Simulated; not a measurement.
Equation of state of iron, hcp

Theory: DFT, PBE, plane waves (420 eV) with PAW, scalar-relativistic.

The cell is scaled uniformly from the relaxed one, with fractional coordinates and shape fixed. Energies are extrapolated to zero smearing, pressures are those at the given smearing. Magnetic state: spin not included. Spin polarisation is off; a magnetic state may lie lower.

```
V (Å³/atom)  E − E₀ (meV/atom)  P (GPa)
      8.987              163.9    49.37
      9.396               66.0    29.10
      9.805               14.5    12.92
     10.213                0.0    -0.01
     10.622               15.1   -10.34
     11.030               53.8   -18.57
     11.439              111.4   -25.12
```

(1) Fit a third-order Birch-Murnaghan equation.

Answers

(1) V₀ = 10.19 Å³/atom, B₀ = 291 GPa, B₀′ = 4.6.

Cost: 7 timed runs behind this (PBE equation of state; inputs of 2 atoms) took 16 to 21 s of wall time each (median 18 s), on one thread (processor not recorded). The program was a development build.
